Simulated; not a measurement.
Formation energy of LaMg

```
La Mg
1.0
     3.90832    0.00000    0.00000
     0.00000    3.90832    0.00000
     0.00000    0.00000    3.90832
La Mg
1 1
Direct
  0.50000 0.50000 0.50000
  0.00000 0.00000 0.00000
```

The cell comes from a relaxation on PAW files under the same functional, begun from a database entry that needn't be the ground state.

Computed with an electronic-structure code; functional PBEsol, scalar-relativistic. Settings: a Γ-centred 11×11×11 k mesh, Fermi–Dirac smearing of 0.05 eV, no spin polarisation. Methods: LAPW: all electrons, basis error target 0.5 meV/atom; PAW: frozen-core files, cutoff 420 eV.

The elements are taken as La dhcp, Mg hcp, each relaxed on PAW files under the same functional and computed by the same method as the compound; zero-point and thermal terms are left out.

Spin–orbit coupling is left out, which matters for the heavy atoms. The PAW files were made under PBE.

Give the formation energy by each method, with the residual pressure at this cell and the LAPW gap.



| method | ΔE(formation) (eV/atom) | P at this cell (GPa) | gap (eV) |
| --- | --- | --- | --- |
| LAPW | -0.096 | 0.03 | 0.00 |
| PAW | -0.095 | 0.01 | – |

Give the LAPW value for one formula unit in kJ/mol.

-0.096 eV/atom × 2 atoms × 96.485 kJ/(mol·eV) = -18.5 kJ/mol, at zero temperature and without zero-point motion.

Timing: of two timed runs behind this (inputs of 2 atoms), the shorter took 4.3 s of wall time and the longer 12 s, on one thread of Arm Neoverse V2. Launch command: `dft run input.yaml --threads 1 --pin off --max-ram 2048MiB --backend cpu --events-out ev --progress --plain --runs-dir out`. The hosts were shared, and the program was a development build.
